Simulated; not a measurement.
Elements on the sites of an ideal zinc blende lattice, at a guessed lattice constant:

```
B N Ga In
1.0
    -4.30126    4.30126    0.00000
    -4.30126    0.00000    4.30126
     0.00000    4.30126    4.30126
B N Ga In
3 8 2 3
Cartesian
  -4.3013 2.1506 2.1506
  -2.1506 4.3013 2.1506
  -4.3013 4.3013 4.3013
  -7.5272 5.3766 5.3766
  -5.3766 3.2259 5.3766
  -5.3766 5.3766 3.2259
  -7.5272 7.5272 7.5272
  -3.2259 3.2259 3.2259
  -5.3766 5.3766 7.5272
  -5.3766 7.5272 5.3766
  -3.2259 5.3766 5.3766
  -2.1506 2.1506 0.0000
  0.0000 2.1506 2.1506
  0.0000 0.0000 0.0000
  -2.1506 0.0000 2.1506
  -2.1506 2.1506 4.3013
```

Cell and atoms were relaxed without symmetry on coarser meshes and computed once more. These are results of DFT PBE, scalar-relativistic, plane waves, PAW, not measurements.

Plane waves to 420 eV, a k mesh through Γ of 6×6×7 on the computed 16-atom cell and Gaussian smearing (0.02 eV); no spin polarisation.

The relaxation ran on 3×3×3 k points with a smearing of 0.1 eV, from sites shaken by 0.02 Å.

What does the relaxation give?

A volume of 12.19 Å³/atom and a gap on the mesh of 1.00 eV. It lies 0.27 eV/atom below the elements' standard states (static lattices, no corrections for gases). The atoms leave their sites by 0.78 Å (root mean square) and 1.60 Å at most, and the cell stretches by up to 17.2 % at fixed volume, so the lattice hasn't survived.

```
B N Ga In
1.0
    -5.13481    5.33851    0.58416
    -5.01713    0.70183    4.30724
    -0.53410    5.38857    4.47497
B N Ga In
3 8 2 3
Direct
  0.52613 0.55302 0.91198
  0.54077 0.02595 0.60069
  0.52935 0.50260 0.42354
  0.82063 0.91380 0.39049
  0.37147 0.79141 0.33757
  0.82605 0.38257 0.33104
  0.86760 0.89569 0.83243
  0.41070 0.30935 0.60578
  0.41395 0.84540 0.80376
  0.81601 0.40423 0.83320
  0.35931 0.40793 0.07992
  0.50867 0.04412 0.07922
  0.98727 0.98635 0.46302
  0.00560 0.97952 0.96139
  0.01422 0.47447 0.91028
  0.98146 0.49544 0.42385
```

An odd mesh misses points on the zone edge, so a gap read on it can be too wide.

Cost: 2 runs of about 17 core-minutes in all (earlier runs that led there not counted), on Intel Xeon Processor @ 2.70GHz (shared hosts).